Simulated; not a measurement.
Here is an unrelaxed guess for Hf3BO4.

```
CELL_PARAMETERS angstrom
3.15862 0.00000 0.00000
-1.57931 2.73544 0.00000
0.00000 0.00000 11.72963
ATOMIC_POSITIONS crystal
Hf 0.33333 0.66667 0.35267
Hf 0.00000 0.00000 0.62909
Hf 0.66667 0.33333 0.90551
B 0.00000 0.00000 0.12404
O 0.00000 0.00000 0.00000
O 0.33333 0.66667 0.17074
O 0.00000 0.00000 0.44716
O 0.66667 0.33333 0.72358
```

The calculation used an electronic-structure code, DFT PBE, scalar-relativistic, plane waves, PAW. Settings: cutoff 420 eV, Γ-centred mesh 6×6×2 on the computed 8-atom cell, Gaussian smearing of 0.10 eV; no spin polarisation.

Energies over the elements count from the elements' standard structures at the same level (O₂ as a molecule), with no fitted energy shifts.

**Question.** What does a single point on this coarse mesh give?

**Answer.** The pressure is 5.8 GPa (the mean over three directions, positive in compression), the largest force is 5.71 eV/Å, and the energy is −1.55 eV/atom against the elements. The shortest distance is 1.45 Å.

**Question.** How much does it gain on relaxing, and where does it end?

**Answer.** Relaxing gains about 0.22 eV/atom (the start's value is from the coarse mesh, so the gain is rough) in 14 ionic steps and ends at −1.77 eV/atom on the finer mesh. The symmetry stays P3m1 (No. 156). The volume per atom shrinks by 1.5 %, from 12.7 to 12.5 Å³. The shortest distance goes from 1.45 Å (B–O) to 1.43 Å (B–O). Conventional cell: a = 3.131 Å, c = 11.760 Å. Around Hf on its first site lie 1 O at 2.03 Å, 3 O at 2.25 Å, 3 B at 2.83 Å and 6 Hf at 3.13 Å; B has 1 O at 1.43 Å, 3 O at 1.81 Å and 3 Hf at 2.83 Å; O on its first site is surrounded by 1 B at 1.43 Å and 3 Hf at 2.30 Å; 5 more sites not described.

The last run used a 12×12×4 mesh (in the run's order of axes) for its 8-atom cell and Gaussian smearing of 0.10 eV. Spin–orbit coupling, which can matter for Hf, is left out. An odd number of electrons in the primitive cell allows no gap without spin; a larger cell or a magnetic state could open one. The cell is a metal run without spin; a magnetic state may lie lower. The relaxation can't lower the symmetry of the start. A structure relaxed within its symmetry needn't be a true minimum.

Wall time of the runs with 8 atoms in the input, where recorded: PBE single point, 9.2 s; PBE cell relaxation (2 runs), 99 s to 4.3 min each. They ran on one thread of Intel Xeon at 2.7 GHz. Launch command: `dft run input.yaml --threads 1 --pin off --max-ram 2560MiB --backend cpu --events-out ev --progress --plain --runs-dir out`. The times give a sense of scale, and aren't a controlled comparison. The hosts were shared with other jobs. The program was a development build.
